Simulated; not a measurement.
Input

```yaml
crystal:
  lattice:
    - [4.5779058938, 0.0, 0.0]
    - [0.0, 4.5779058938, 0.0]
    - [0.0, 0.0, 4.5779058938]
  atoms:
    - { symbol: Cr, position: [0.0, 0.0, 0.0] }
    - { symbol: Cr, position: [0.5, 0.5, 0.5] }
    - { symbol: Cr, position: [0.25, 0.0, 0.5] }
    - { symbol: Cr, position: [0.75, 0.0, 0.5] }
    - { symbol: Cr, position: [0.5, 0.25, 0.0] }
    - { symbol: Cr, position: [0.5, 0.75, 0.0] }
    - { symbol: Cr, position: [0.0, 0.5, 0.25] }
    - { symbol: Cr, position: [0.0, 0.5, 0.75] }
hamiltonian:
  xc: rpbe
  pseudopotentials:
    kind: paw
    paw:
      Cr: "pseudopotentials/Cr.paw"
basis:
  ecutwfc: 420
  fft_grid_basis: typed
kpoints:
  mp_grid: { grid: [6, 6, 6], shift: [0, 0, 0] }
magnetization:
  spin_polarized: false
scf:
  occupations: { method: fermi_dirac, width: 0.1 }
relax:
  max_steps: 60
  f_tol: 0.01
  cell: {}
output:
  write_density: true
  write_potential: true
  elf: true
  volumetric_format: npy
```

Terminal output

```
Engine: dft, aarch64-unknown-linux-gnu
Pseudopotentials: kind: paw
Pseudopotential: Cr, paw, valence charge 14, recommended cutoff 420 eV (normal) 
Functional definition: RPBE
  parameter kappa = 0.804
  parameter beta = 0.06672455060314922
  exchange = rpbe_x(kappa = kappa, mu = beta*pi^2/3)
  correlation = pbe_c(beta = beta)
Crystal: 8 atoms, lattice volume = 95.940 Å³
Basis set: ecut = 420 eV, 1863 PW (Γ), exchange–correlation on 64×64×64 points (8 copies of the dense FFT grid, shifted against one another)
Bands: 68, of which v1, the nominal top of the filled ones, is band 56 counted from 1 (55 counted from 0)
Symmetry: 48 space group operations
Space group: Pm-3n (ITA 223), of the structure as read, at distance tolerance 4.6e-5 Å
k-points: 20 of 216
Non-local potential: Cr, projectors of the file, l = 0: 3, l = 1: 2, l = 2: 3, l = 3: 1
PAW form: soft (Blöchl's): semilocal exchange-correlation on the pseudo side does not see the compensation charge
PAW frozen core: Cr, regenerated for the run's functional, and the local potential with it (the file was generated under x = pbe(κ = 0.804, μ = 0.2195149727645171), c = pbe(β = 0.06672455060314922))
PAW one-centre angular grid: Cr, 590 points (default); XC on 64 Gauss nodes
Initial density: superposition of atomic densities (neutral atoms: chi_scale 0, normalization atom), corrected by the library's trained network
Initial wavefunctions: pseudopotential atomic-orbital guess
Functional: x = rpbe, c = pbe(β = 0.06672455060314922)
SCF iter   1: F=—  HF=-27057.384142 eV  |F-HF|=—  |Δ(HF+E_count)|=         —  Δρ=7.55e-3  dr2=5.93e-2  ethr=1.77e-3  ⟨swp⟩=4.6  Hψ=4267  notcnv=0
SCF iter   2: F=—  HF=-27057.384129 eV  |F-HF|=—  |Δ(HF+E_count)|=   1.21e-5  Δρ=2.79e-3  dr2=5.82e-3  ethr=5.29e-5  ⟨swp⟩=1.1  Hψ=1582  notcnv=0
SCF iter   3: F=—  HF=-27057.384699 eV  |F-HF|=—  |Δ(HF+E_count)|=   5.70e-4  Δρ=7.77e-4  dr2=3.42e-4  ethr=5.20e-6  ⟨swp⟩=1.2  Hψ=1372  notcnv=0
SCF iter   4: F=—  HF=-27057.384764 eV  |F-HF|=—  |Δ(HF+E_count)|=   6.53e-5  Δρ=2.06e-4  dr2=3.90e-5  ethr=3.06e-7  ⟨swp⟩=2.0  Hψ=1693  notcnv=0
SCF iter   5: F=—  HF=-27057.385331 eV  |F-HF|=—  |Δ(HF+E_count)|=   5.67e-4  Δρ=9.36e-5  dr2=9.06e-6  ethr=3.49e-8  ⟨swp⟩=2.0  Hψ=1816  notcnv=0
SCF iter   6: F=—  HF=-27057.385330 eV  |F-HF|=—  |Δ(HF+E_count)|=   6.58e-7  Δρ=2.28e-5  dr2=4.42e-7  ethr=8.09e-9  ⟨swp⟩=2.0  Hψ=1797  notcnv=0
SCF iter   7: F=-27057.385330 eV  HF=-27057.385330 eV  |F-HF|=3.80e-8  |Δ(HF+E_count)|=   1.85e-8  Δρ=8.14e-6  dr2=5.80e-8  ethr=8.93e-11  ⟨swp⟩=7.0  Hψ=6947  notcnv=0
SCF 1 converged in 7 iterations: F = -27057.385330 eV  dr2 = 5.80e-8
...
       -0.000000       0.000492      -0.000000
       -0.000000      -0.000000       0.000492
  P = ⅓ Tr σ = 0.0005 GPa (0.005 kbar)
--- Band table (eV; the first three rows and the last of 20) ---
  k-point 0: bands = ["-53.2660", "-53.1757", "-53.1757", "-52.9995", "-52.9995", "-52.9995", "-52.9503", "-52.9180", "-25.0209", "-25.0209", "-24.9188", "-24.7249", "-24.7249", "-24.7249", "-24.4984", "-24.4984", "-24.4984", "-24.3360", "-24.3360", "-24.3360", "-24.2667", "-24.2667", "-24.2667", "-24.0789", "-24.0789", "-24.0789", "-24.0774", "-24.0774", "-24.0774", "-23.8070", "-23.8070", "-23.8070", "11.0186", "14.7032", "14.7032", "15.3926", "15.5743", "15.5743", "15.5743", "16.1105", "16.1466", "16.1466", "16.1466", "16.5312", "16.5312", "16.5312", "16.8784", "17.1287", "17.1287", "17.2387", "17.2387", "17.2387", "17.6083", "17.6083", "18.3543", "18.3543", "18.3543", "19.4507", "19.4507", "19.4507", "19.4912", "19.4912", "19.4912", "19.7164", "19.7164", "20.0983", "20.0983", "20.6816"]
  k-point 1: bands = ["-53.2567", "-53.1788", "-53.1669", "-53.0158", "-52.9995", "-52.9995", "-52.9468", "-52.9206", "-25.0261", "-24.9908", "-24.8862", "-24.7192", "-24.7192", "-24.6848", "-24.5201", "-24.5201", "-24.4677", "-24.3314", "-24.3197", "-24.3197", "-24.2803", "-24.2803", "-24.2713", "-24.1169", "-24.0959", "-24.0727", "-24.0727", "-24.0687", "-24.0687", "-23.8869", "-23.8083", "-23.8083", "11.2524", "14.5470", "14.8640", "14.9833", "15.5270", "15.5270", "16.0049", "16.0403", "16.0966", "16.0966", "16.1769", "16.3321", "16.5988", "16.5988", "16.7690", "16.7809", "17.2835", "17.2835", "17.4523", "17.4592", "17.6537", "17.6540", "18.3363", "18.3363", "18.5208", "18.9600", "19.3871", "19.3871", "19.4362", "19.6683", "19.6683", "19.7270", "19.9959", "20.0313", "20.2748", "20.7378"]
  k-point 2: bands = ["-53.2339", "-53.1892", "-53.1408", "-53.0543", "-52.9995", "-52.9995", "-52.9412", "-52.9272", "-25.0302", "-24.9966", "-24.7083", "-24.7083", "-24.7034", "-24.5766", "-24.5510", "-24.5510", "-24.4099", "-24.3269", "-24.3269", "-24.3188", "-24.2841", "-24.2773", "-24.2773", "-24.2166", "-24.1438", "-24.0943", "-24.0626", "-24.0626", "-24.0513", "-24.0513", "-23.8109", "-23.8109", "11.9189", "13.9676", "14.6272", "14.9822", "15.4683", "15.4683", "15.8618", "15.9190", "15.9190", "16.1524", "16.2648", "16.4509", "16.5873", "16.7724", "16.7724", "16.9436", "17.4678", "17.5487", "17.5487", "17.6544", "17.7250", "18.0222", "18.1677", "18.1677", "18.4649", "18.8901", "19.1556", "19.1556", "19.4011", "19.8165", "19.8407", "19.8516", "20.0043", "20.0043", "20.2532", "20.5619"]
  k-point 19: bands = ["-53.0981", "-53.0981", "-53.0981", "-53.0981", "-53.0981", "-53.0981", "-52.9507", "-52.9507", "-24.5812", "-24.5812", "-24.5812", "-24.5812", "-24.5812", "-24.5812", "-24.5131", "-24.5131", "-24.3234", "-24.3234", "-24.3234", "-24.3234", "-24.3234", "-24.3234", "-24.3057", "-24.3057", "-24.3057", "-24.3057", "-24.1232", "-24.1232", "-24.1232", "-24.1232", "-24.1232", "-24.1232", "14.8698", "14.8698", "14.8698", "14.8698", "14.8698", "14.8698", "15.3094", "15.3094", "16.3852", "16.3852", "16.3852", "16.3852", "17.0480", "17.0480", "17.0480", "17.0480", "17.0480", "17.0480", "17.6662", "17.6662", "17.6662", "17.6662", "17.6662", "17.6662", "19.3473", "19.3473", "19.3473", "19.3473", "19.3473", "19.3473", "20.3369", "20.3369", "20.3369", "20.3369", "20.3369", "20.3369"]
--- Relaxed structure (3 steps of the walk, 3 accepted, 1 SCFs on fresh bases) ---
  F+E_penalty+E_count = -27057.38591720 eV   max|allowed force component| = 1.067e-16 eV/Å   (the final SCF, on the basis selected at the relaxed cell)
  cell:  # Å, volume = 95.6583 Å³
    - [4.573418476902352, 1.6049416203226965e-35, -4.0123540508067405e-35]
    - [1.6049416203226965e-35, 4.573418476902352, -8.024708101613482e-36]
    - [2.407412430484045e-35, -8.024708101613482e-36, 4.573418476902352]
  atoms:
    - { symbol: Cr, position: [-1.3420802617674425e-36, 2.2349744767392518e-35, 5.477878619458951e-37] }
    - { symbol: Cr, position: [0.5, 0.5, 0.5] }
    - { symbol: Cr, position: [0.25, -1.3146908686701489e-36, 0.5] }
    - { symbol: Cr, position: [0.75, -3.1552580848083555e-35, 0.5] }
    - { symbol: Cr, position: [0.5, 0.25, -3.2867271716753798e-37] }
    - { symbol: Cr, position: [0.5, 0.75, -3.8345150336212646e-36] }
    - { symbol: Cr, position: [7.422525529366875e-36, 0.5, 0.25] }
    - { symbol: Cr, position: [7.422525529366877e-36, 0.5, 0.75] }
```

Command:

```sh
dft run input.yaml --threads 4 --pin off --max-ram 8192MiB --backend cpu --events-out ev --progress --plain --runs-dir out
```

On 4 threads of Arm Neoverse V1 (shared host) this took about 9.2 s of wall time and 35 s of CPU time, with 0.52 GiB at the peak.
